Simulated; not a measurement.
**CsCl in the rocksalt structure**

Level of theory: DFT, r²SCAN, scalar-relativistic, no spin polarisation; plane waves to 500 eV with PAW datasets, 6×6×6 k-mesh, Gaussian smearing of 0.05 eV. The datasets are the program's generated set soft_2.

```yaml
crystal:
  lattice:
    - [0.00000, 3.50292, 3.50292]
    - [3.50292, 0.00000, 3.50292]
    - [3.50292, 3.50292, 0.00000]
  atoms:
    - { symbol: Cs, position: [0.50000, 0.50000, 0.50000] }
    - { symbol: Cl, position: [0.00000, 0.00000, 0.00000] }
```

The start was a prototype's sites filled with these elements; the Crystallography Open Database holds the compound in this structure.

Cell and atoms are those of this level's equilibrium.

Elastic constants come from the stress of slightly strained cells with relaxed atoms, in GPa, Voigt order xx, yy, zz, yz, xz, xy in the Cartesian frame of the vectors above.

```
33.68  4.61  4.61  0.00  0.00  0.00
 4.61 33.68  4.61  0.00  0.00  0.00
 4.61  4.61 33.68  0.00  0.00  0.00
 0.00  0.00  0.00  3.16  0.00  0.00
 0.00  0.00  0.00  0.00  3.16  0.00
 0.00  0.00  0.00  0.00  0.00  3.16
```

Question: Work out the Voigt, Reuss and Hill moduli.

Answer: Voigt: K = (C11 + C22 + C33 + 2(C12 + C13 + C23))/9 = 14.3 GPa, G = (C11 + C22 + C33 − C12 − C13 − C23 + 3(C44 + C55 + C66))/15 = 7.7 GPa. Reuss, from the compliances S = C⁻¹: K = 14.3 GPa, G = 4.6 GPa. Hill means: K = 14.3 GPa, G = 6.2 GPa.

Question: And Young's modulus, Poisson's ratio, Pugh's ratio and the anisotropy?

Answer: E = 9KG/(3K + G) = 16.1 GPa, ν = (3K − 2G)/(6K + 2G) = 0.31, K/G = 2.32 (over the 1.75 that Pugh's rule, made for metals, takes as the line between brittle and ductile), universal anisotropy index 5G_V/G_R + K_V/K_R − 6 = 3.4. The eigenvalues of C are 3.2, 3.2, 3.2, 29, 29, 43 GPa, all positive.

Question: What sound velocities and Debye temperature follow for a polycrystal?

Answer: With a density of 3.252 g/cm³ (mean mass 84.2 u, 42.98 Å³/atom), K = 14.30 and G = 6.15 GPa from the unrounded constants, v_l = √((K + 4G/3)/ρ) = 2630 m/s and v_t = √(G/ρ) = 1380 m/s. The mean [(1/v_l³ + 2/v_t³)/3]^(−1/3) is 1540 m/s, and θ_D = (ħ/k_B)(6π²/V)^(1/3) v_m ≈ 131 K, with V the volume an atom. This is the low-temperature, elastic estimate.

For a cubic crystal three numbers say it all: C11 = 33.7, C12 = 4.6, C44 = 3.2 GPa. K = (C11 + 2C12)/3 = 14.3 GPa. The two shear moduli are C44 and C′ = (C11 − C12)/2 = 14.5 GPa, so Zener's ratio C44/C′ is 0.22: the crystal is stiffest along ⟨100⟩ and softest along ⟨111⟩. The Cauchy pressure C12 − C44 is 1.4 GPa; pair forces would make it zero if every atom sat on a centre of inversion, as here.

The equation of state, an independent route, gives B0 = 14.3 GPa, against 14.3 GPa here.

Run time: 17 s on 2 threads of Arm Neoverse V2, on a shared host, peak memory 0.68 GiB.

For elements this heavy, spin–orbit coupling would shift levels and gaps; it isn't included here.
